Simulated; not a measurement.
Computed with DFT PBE, scalar-relativistic, plane waves, PAW. Cutoff 420 eV, Γ-centred meshes of about 0.25 Å⁻¹ or finer for metals and 0.3 Å⁻¹ for insulators (2π included), Gaussian smearing. No spin polarisation.

Relaxed structures of PtAu2Se4, with energies over the first row. Coordination counts Se atoms around Au and Pt (those within 1.25 times the shortest such distance or 1.15 times the sum of covalent radii; the shortest distance is added where it is long for a bond).

| # | form | sites | V (Å³/atom) | coordination | ΔE (meV/atom) |
| --- | --- | --- | --- | --- | --- |
| 1 | P-3m1 | Pt 1b; Se 2d, 2d; Au 2c | 25.5 | Pt 6, Au 3 | 0 |
| 2 | P4/mmm | Pt 1a; Se 4j; Au 2e | 22.9 | Pt 4, Au 8 from 3.0 Å | 32 |

A further structure, relaxed alike:

```
Pt Se Au
1.0
     3.95704   -5.49536    0.00000
     3.95704    5.49536    0.00000
     0.00000    0.00000    3.78429
Pt Se Au
1 4 2
Direct
  0.00000 0.00000 0.00000
  0.77128 0.22872 0.00000
  0.21189 0.21189 0.50000
  0.78811 0.78811 0.50000
  0.22872 0.77128 0.00000
  0.50000 0.00000 0.50000
  0.00000 0.50000 0.50000
```

Problem. Where does it fall in the ranking, and at what energy?

Solution. It is the lowest, 181 meV/atom below row 1, with space group Cmmm (No. 65) and 23.5 Å³/atom. Counting Se atoms around Au and Pt, this cell has Pt 6, Au 6 and row 1 has Pt 6, Au 3. Pt is surrounded by 6 Se at 2.51–2.53 Å; Se on a site of symmetry m2m has 1 Pt at 2.51 Å and 4 Au at 2.75 Å; around Se on a site of symmetry 2mm lie 2 Pt at 2.53 Å and 2 Au at 2.76 Å; Au is surrounded by 6 Se at 2.75–2.76 Å.

Weakly bound directions are ill-defined at this level, which has no dispersion term (P-3m1), and this can change margins and order among such cells. Spin–orbit coupling, which can matter for Au and Pt, is left out. Trial moments fell under 0.15 μB along the way in Cmmm, P-3m1 and P4/mmm; another start might hold them. With atoms moved at random, the further cell (by 77 meV/atom) fell into a lower structure. Row 1 and row 2 had no clear such test and can be saddle points. Some types were kept out of the candidates beforehand, so the set may lack a known form.

Wall-clock times, where recorded: PBE single point (6 runs, 7 atoms), 28 to 55 s each on one thread; PBE cell relaxation (3 runs, 7 atoms), 80 s to 4.3 min each on one thread; PBE phonon run, 16 min on 3 threads. They ran on Arm Neoverse V2. Launch command of the longest: `dft run input.yaml --threads 3 --pin off --max-ram 7680MiB --backend cpu --events-out ev --progress --plain --runs-dir out`. This isn't a like-for-like benchmark. The hosts were shared, and the program was a development build.
